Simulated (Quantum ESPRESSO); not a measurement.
The system is CoP.

```
Co P
1.0
     2.73911    0.00000    0.00000
     0.00000    2.73911    0.00000
     0.00000    0.00000    2.96042
Co P
1 1
Direct
  0.00000 0.00000 0.00000
  0.50000 0.50000 0.50000
```

The cell was built by a generator and needn't be a form met in nature.

```yaml
Program: Quantum ESPRESSO 7.5
Task: single point
Functional: PBE
Potentials_or_basis: SSSP 1.3 efficiency PBE
Cutoff: 748 eV
Density_cutoff: 5987 eV
k_mesh: 10 × 10 × 9
Occupations: fermi-dirac, width 0.05 eV
Spin: collinear spin, ferromagnetic start
Starting_moments: "[2.0, 0.0] μB"
```

On this cell: pressure -0.1 GPa; largest force under 0.003 eV/Å; net moment 0.41 μB per cell; site moments Co +0.43; P -0.00 μB; band gap on the k mesh none (metal or under the smearing width).

The same run follows on a disturbed copy (atoms moved at random, drawn with an rms of 0.05 Å):

```xyz
2
Lattice="2.7391 0.0000 0.0000 0.0000 2.7391 0.0000 0.0000 0.0000 2.9604" Properties=species:S:1:pos:R:3 pbc="T T T"
Co   -0.0113    0.0194   -0.0088
P     1.3182    1.3944    1.4475
```

Task: What changes?

Result: The energy (extrapolated to zero smearing) moves by +0.4 meV/atom; pressure 0.0 GPa; largest force 0.038 eV/Å; net moment 0.41 μB per cell; site moments Co +0.43; P +0.00 μB; band gap on the k mesh none (metal or under the smearing width).

Forces on the atoms (eV/Å):
```
Co  -0.027  0.004 -0.026
P    0.027 -0.004  0.026
```

Stress tensor (GPa, compression positive):
```
 0.14 -0.03  0.18
-0.03  0.18 -0.02
 0.18 -0.02 -0.34
```

Caveats: a cell with one magnetic atom can't hold antiferromagnetic order, which such compounds often take.

Timing: of two timed runs behind this (PBE single point; inputs of 2 atoms), the shorter took 1.8 min of wall time and the longer 6.6 min, on one thread of Arm Neoverse V2. Launch command of the longer: `OMP_NUM_THREADS=1 pw.x -in pw.in > pw.out`. The hosts were shared, so the times are rough.
